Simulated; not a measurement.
All numbers below come from DFT PBE, scalar-relativistic, plane waves, PAW. All cells share a 420 eV cutoff and Γ-centred k meshes spaced about 0.3 Å⁻¹ or finer (0.25 for metals, 2π included). No spin polarisation.

These are static total energies at zero pressure.

Two relaxed structures of SiC₃:

1.

```cif
data_structure
_symmetry_space_group_name_H-M 'R-3m:H'
_symmetry_Int_Tables_number 166
_cell_length_a 5.6317
_cell_length_b 5.6317
_cell_length_c 9.9839
_cell_angle_alpha 90.000
_cell_angle_beta 90.000
_cell_angle_gamma 120.000
_cell_volume 274.23
loop_
_atom_site_label
_atom_site_type_symbol
_atom_site_symmetry_multiplicity
_atom_site_Wyckoff_symbol
_atom_site_fract_x
_atom_site_fract_y
_atom_site_fract_z
_atom_site_occupancy
Si1 Si 6 c 0.33333 0.66667 0.28971 1
C1 C 18 h 0.70881 0.85441 0.00039 1
```

2.

```cif
data_structure
_symmetry_space_group_name_H-M 'P6_3/mmc'
_symmetry_Int_Tables_number 194
_cell_length_a 5.6355
_cell_length_b 5.6355
_cell_length_c 7.2706
_cell_angle_alpha 90.000
_cell_angle_beta 90.000
_cell_angle_gamma 120.000
_cell_volume 199.97
loop_
_atom_site_label
_atom_site_type_symbol
_atom_site_symmetry_multiplicity
_atom_site_Wyckoff_symbol
_atom_site_fract_x
_atom_site_fract_y
_atom_site_fract_z
_atom_site_occupancy
Si1 Si 2 d 0.66667 0.33333 0.25000 1
Si2 Si 2 b 0.00000 0.00000 0.25000 1
C1 C 6 h 0.62732 0.81366 0.25000 1
C2 C 6 h 0.48055 0.96109 0.25000 1
```

Question: Which form is favoured at zero pressure, and by what margin per atom?

Answer: Cell 1 is lower, by 119 meV/atom. Cell 1 has space group R-3m (No. 166), 11.4 Å³/atom and a gap of 0.89 eV on its mesh; cell 2 has space group P6_3/mmc (No. 194), 12.5 Å³/atom and no gap. Counting C atoms around Si (those within 1.25 times the shortest such distance or 1.15 times the sum of covalent radii, 1.27 where that leaves under three), cell 1 and cell 2 both have Si 3. Cell 1 holds Si–Si pairs (shortest 2.46 Å) and C–C units of three or more atoms (shortest 1.42 Å); cell 2 holds C–C units of three or more atoms (shortest 1.44 Å). Even the lower one lies +0.31 eV/atom against the reference forms of the elements (uncorrected), so neither is stable at this level. Both come from trial cells of a structure search.

Weakly bound directions are ill-defined at this level, which has no dispersion term (P6_3/mmc), and this can change margins and order among such cells. Kohn–Sham gaps at this level usually fall short of measured ones. The zero gap of P6_3/mmc may come from the functional, which often closes small gaps, or the cell may be a true semimetal. Trial moments fell under 0.15 μB along the way in P6_3/mmc; another start might hold them. With atoms moved at random, cell 1 came back. Cell 2 had no clear such test and can be a saddle point.

Wall time of the runs, where recorded: PBE cell relaxation (2 runs, 8 to 16 atoms), 17 to 51 s each on one thread; PBE single point (2 runs, 16 atoms), 59 s each on one thread; PBE phonon run, 3.1 min on 3 threads. They ran on Arm Neoverse V2. Launch command of the longest: `dft run input.yaml --threads 3 --pin off --max-ram 7680MiB --backend cpu --events-out ev --progress --plain --runs-dir out`. This isn't a like-for-like benchmark. The hosts were shared with other jobs. The program was a development build.
